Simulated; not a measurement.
**Notes on KC**

```
K C
1.0
     1.82129    3.15456    0.00000
    -1.82129    3.15456    0.00000
     0.00000    0.00000    3.55705
K C
1 1
Direct
  0.99999 0.00000 0.00000
  0.66668 0.66663 0.50000
```

Method: r2SCAN, no spin polarisation; PAW, plane waves to 500 eV, 11×11×9 Γ-centred mesh, fermi-dirac occupations (width 0.1 eV), atoms fixed.

**Question.** What do density and ELF say about some of the short contacts?

**Answer.** K–C at 2.75 Å: least valence density 0.13 e/Å³ and ELF 0.06 there. Both are smooth PAW fields, read partly inside the augmentation spheres.

**Question.** What is the formation energy?

**Answer.** 2.89 eV an atom against the elements' usual phases (free molecules for gases, crystals otherwise, with no correction for O₂ or N₂), so at this geometry it isn't bound against them. Relaxing would lower it.

**Question.** What does the stress say?

**Answer.** The pressure is 5.7 GPa (compression positive), so with the atoms held at these fractions the cell would first expand. The principal stresses 5.0, 5.0, 7.0 GPa differ, so its shape would change too.

**Question.** Is there a gap?

**Answer.** It is a metal, with about 2.2 states/eV a cell as the mean within 0.25 eV of the Fermi level, mostly C p (94 %).

Origin: a known structure type with other elements, at an estimated volume, so it need not be a known compound. Caveats: many states at the Fermi level without spin polarisation, so a magnetic state may lie lower; the Fermi level lies in a narrow band between gaps, which spin or distortion may split.

The run behind this (2 atoms in its input) took 17 s on one thread of Arm Neoverse V2, with a peak memory of 0.44 GiB. The command was `dft run input.yaml --threads 1 --pin off --max-ram 2560MiB --backend cpu --events-out ev --progress --plain --runs-dir out`. The host was shared, and the program was a development build.
